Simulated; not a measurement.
**KTaF₆, a cell with some sites substituted**

```xyz
16
Lattice="5.1559 0.0341 -0.0010 0.0341 5.0735 -0.1516 -0.0020 -0.2942 10.1634" Properties=species:S:1:pos:R:3 pbc="T T T"
F     1.4288    0.6404    1.0682
F     0.6557    3.3757    8.9398
F     3.7701    4.3849    0.9957
F     4.4321    1.1406    9.0218
F     3.7435    0.4825    6.1977
F     4.4787    3.6140    3.8080
F     1.4948    4.2787    6.0705
F     0.7123    1.2781    3.9126
F     1.5601    3.5180    2.4568
F     3.7150    3.4214    7.5271
F     3.6526    1.4222    2.5022
F     1.5240    1.2275    7.5843
K     2.6505    2.5394   -0.0529
K     2.5753    2.4368    5.0218
Ta    5.1457    0.0148    2.5525
Ta    5.1868    4.8719    7.4991
```

The numbers come from plane-wave PAW DFT: PBE, no spin polarisation, 420 eV, 4×4×2 (shifted by 0.5, 0, 0.5 steps) k points, fermi-dirac occupations (width 0.1 eV). Nothing was relaxed.

Problem. Where is the largest force?

Solution. The largest is on F1: 4.17 eV/Å, components (-3.23, -1.02, 2.44). It makes 9° with the line to a nearest neighbour, Ta15 at 2.17 Å, pointing towards it.

Problem. Which element gives electrons and which takes them?

Solution. Bader charges in e: K +0.91, Ta +3.04, F -0.68 to -0.64. In the mean Ta gives up most and F takes most.

Problem. What do density and ELF say about some of the short contacts?

Solution. F–Ta at 2.01 Å: least valence density 0.76 e/Å³ and ELF 0.23 there. F–K at 2.36 Å: least valence density 0.22 e/Å³ and ELF 0.05 there, a closed-shell (ionic or weak) contact. F–F at 2.44 Å: least valence density 0.17 e/Å³ and ELF 0.05 there, a closed-shell (ionic or weak) contact. These are pseudo-fields; inside the PAW spheres they differ from the all-electron ones.

Problem. Is it stable against the elements?

Solution. -2.88 eV an atom against the elements' usual phases (free molecules for gases, crystals otherwise, with no correction for O₂ or N₂), so it is bound against them; other compounds may still compete. Relaxing would lower it.

Problem. What is the band gap?

Solution. The gap on the k mesh is 3.69 eV; the mesh may miss the band edges, so the true gap of this level can be smaller.

Origin: a cell with some sites substituted, so it need not be a known compound. Caveats: an odd or shifted mesh can miss the band edges, so this level's true gap may be smaller; atoms or cell far from equilibrium.

Cost: the run behind this (16 atoms in its input) took 2.4 min (wall time) on 2 threads (processor not recorded). Launch command: `dft run input.yaml --threads 2 --pin off --max-ram 2560MiB --backend cpu --events-out ev --progress --plain --runs-dir out`. The program was a development build.
